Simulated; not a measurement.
A crystal relaxed with r2SCAN has space group Pmn2_1 (No. 31) and a = 3.668 Å, b = 7.447 Å, c = 5.218 Å.

```csv
atom,site,x,y,z
Xx,2a,0.0000,0.6065,0.0075
As,2a,0.5000,0.5999,0.7823
Ga,2a,0.0000,0.1380,0.0001
As,2a,0.5000,0.1530,0.7102
```

r2SCAN gives an indirect gap of 0.69 eV, from Γ to Γ–Z (0.26 of the way from Γ); the least direct gap is 0.73 eV at Γ. The HSE06 gap is indirect, 1.09 eV (Γ to Γ–Z (0.26 of the way from Γ)), below the direct gap of 1.12 eV at Γ. Meshes: r2SCAN 8×4×6, HSE06 4×2×4.

**Question.** Which element is Xx?
A. Al
B. B
C. In
D. Tl

**Answer.** B. Xx is B: GaBAs2 as one 8-atom ordering (Pmn2_1) on the zincblende lattice. Around B lie 4 As at 2.08–2.18 Å; around As lie 3 B at 2.10–2.18 Å and 1 Ga at 2.45 Å; around Ga lie 4 As at 2.38–2.45 Å; around As lie 1 B at 2.08 Å and 3 Ga at 2.38–2.43 Å.

(Calculated; spin-unpolarised; the phase may be known or hypothetical.)

Spin-orbit coupling is left out.

Where an edge lies off the special points, it is a point of the mesh or the k point where a search put PBE's edge or least direct gap, reused for the other functionals, whose own edges may lie a little apart.

The meshes of the hybrids are coarse, so their gaps aren't converged to the digits shown.

Time and hardware: 6 timed runs behind this (inputs of 8 atoms) took 25 s to 2.1 min of wall time each (median 57 s), on 4 threads of Arm Neoverse V2. For example: PBE band structure, 25 s; r2SCAN single point, 32 s; r2SCAN relaxation, 62 s; HSE06 single point, 2.1 min. The times give a sense of scale, and aren't a controlled comparison. The hosts were shared, and the program was a development build.
